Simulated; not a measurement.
**Trial structures of TlS: starts and ends**

All numbers below come from DFT PBE, scalar-relativistic, plane waves, PAW. Settings: cutoff 420 eV, Γ-centred meshes spaced at most about 0.3 Å⁻¹, and about 0.25 Å⁻¹ or finer for metals (2π included), Gaussian smearing. No spin polarisation in the final relaxations.

Each guess was relaxed in cell and atoms at zero pressure, within the symmetry of its start. Temperature and zero-point effects are left out. Coordination counts S atoms around Tl (those within 1.25 times the shortest such distance or 1.15 times the sum of covalent radii).

| guess | made from | start group | V start (Å³/atom) | end group | V end (Å³/atom) | coordination at the end | gap on mesh (eV) | E over the lowest end (meV/atom) |
| --- | --- | --- | --- | --- | --- | --- | --- | --- |
| 1 | random cell | P6/mmm | 29.0 | ? | ? | ? | ? | ? |
| 2 | random cell | P4mm | 17.4 | P4mm | 25.3 | Tl 4 | 0 | 223 |
| 3 | BiSe type | Fm-3m | 25.3 | Fm-3m (rock salt) | 25.1 | Tl 6 | 0 | 0 |
| 4 | random cell | P6/mmm | 33.7 | P6/mmm | 24.8 | Tl 2 | 0 | 674 |
| 5 | ZnS type | F-43m | 28.8 | F-43m (zinc blende) | 34.0 | Tl 4 | 0 | 81 |

Guess 1 as it starts:

```
CELL_PARAMETERS angstrom
3.66334 0.00000 0.00000
-1.83167 3.17254 0.00000
0.00000 0.00000 4.99469
ATOMIC_POSITIONS crystal
Tl 0.00000 0.00000 0.00000
S 0.00000 0.00000 0.50000
```

Question: Predict the end of this guess and its energy over the lowest end.

Answer: It ends in space group P6/mmm (No. 191), with a = 6.369 Å, c = 4.992 Å, 87.7 Å³/atom and no gap. It lies 0.46 eV/atom over the lowest end, above guess 2 and below guess 4. Counting S atoms around Tl, this end has Tl 2 and the lowest (guess 3) has Tl 6.

```cif
data_structure
_symmetry_space_group_name_H-M 'P6/mmm'
_symmetry_Int_Tables_number 191
_cell_length_a 6.3693
_cell_length_b 6.3693
_cell_length_c 4.9922
_cell_angle_alpha 90.000
_cell_angle_beta 90.000
_cell_angle_gamma 120.000
_cell_volume 175.39
loop_
_atom_site_label
_atom_site_type_symbol
_atom_site_symmetry_multiplicity
_atom_site_Wyckoff_symbol
_atom_site_fract_x
_atom_site_fract_y
_atom_site_fract_z
_atom_site_occupancy
Tl1 Tl 1 a 0.00000 0.00000 0.00000 1
S1 S 1 b 0.00000 0.00000 0.50000 1
```

Energies over the elements count from the elements' standard structures at the same level, with no fitted energy shifts.

Question: Is the lowest end bound against the elements?

Answer: Yes: its formation energy is −0.18 eV/atom. It lies below the elements, which doesn't yet make it stable against other compounds or structures.

Weakly bound directions are ill-defined at this level, which has no dispersion term (P4mm, P6/mmm at 87.7 Å³/atom), and this can change margins and order among such cells. Spin–orbit coupling, which can matter for Tl, is left out. In Fm-3m, F-43m, P4mm, P6/mmm at 87.7 Å³/atom, P6/mmm at 24.8 Å³/atom an odd number of electrons in the primitive cell allows no gap without spin; a larger cell or a magnetic state could open one. A magnetic state wasn't ruled out in cells without spin, among them F-43m, P6/mmm at 87.7 Å³/atom, P6/mmm at 24.8 Å³/atom. The reference form of S is held partly by dispersion forces, which this level lacks. Cells relaxed within their symmetry can be saddle points. The part of the Crystallography Open Database at hand lists TlS in space group No. 140, which no cell shown has. Some types were kept out of the candidates beforehand, so the set may lack a known form.

Time and hardware: 5 of the runs behind this (PBE cell relaxation; inputs of 2 atoms) took 22 s to 1.7 min of wall time each (median 42 s), on one thread of Arm Neoverse V1. Launch command: `dft run input.yaml --threads 1 --pin off --max-ram 2560MiB --backend cpu --events-out ev --progress --plain --runs-dir out`. The hosts were shared with other jobs. The program was a development build.
